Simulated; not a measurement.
Level of theory: DFT PBE, scalar-relativistic, plane waves, PAW, and for the lanthanide a 4f-in-core norm-conserving potential. All cells share a 690 eV cutoff and Γ-centred k meshes spaced at most about 0.3 Å⁻¹ (about 0.25 or finer for metals, 2π included). No spin polarisation.

Temperature and zero-point effects are left out.

Compare these two cells of Ho2O, each relaxed at this level.

A.

```
CELL_PARAMETERS angstrom
3.50772 0.00000 0.00000
0.00000 3.50772 0.00000
0.00000 0.00000 4.63326
ATOMIC_POSITIONS crystal
Ho 0.50000 0.50000 0.00000
Ho 0.00000 0.00000 0.50000
O 0.00000 0.00000 0.00000
```

B.

```
CELL_PARAMETERS angstrom
3.74455 0.00000 0.00000
-1.87228 3.24288 0.00000
0.00000 0.00000 11.12348
ATOMIC_POSITIONS crystal
Ho 0.66667 0.33333 0.25000
Ho 0.33333 0.66667 0.75000
Ho 0.00000 0.00000 0.00000
Ho 0.00000 0.00000 0.50000
O 0.00000 0.00000 0.25000
O 0.00000 0.00000 0.75000
```

Problem. Which would you expect to be lower, and how large is the difference?

Solution. B is lower, by 19 meV/atom. A has space group P4/mmm (No. 123), 19.0 Å³/atom and no gap on its mesh; B has space group P6_3/mmc (No. 194), 22.5 Å³/atom and no gap. Counting O atoms around Ho (those within 1.25 times the shortest such distance or 1.15 times the sum of covalent radii, 1.27 where that leaves under three; a slash parts the counts of unlike sites), A has Ho 2/4 and B has Ho 2/3. The lower one is the more open, so pressure narrows the difference. Both come from invented guesses. The lowest form computed isn't among them: it has space group P4_2/nmc (No. 137), 24.0 Å³/atom and lies 76 meV/atom below the best shown.

The k mesh leaves some 4 meV/atom of noise in the energy of each metallic cell. Cells relaxed within their symmetry can be saddle points. Some candidate types were left out of the draw beforehand, so a known form may be missing.

The lanthanide is trivalent by construction, without f bands, f moments or other valences.
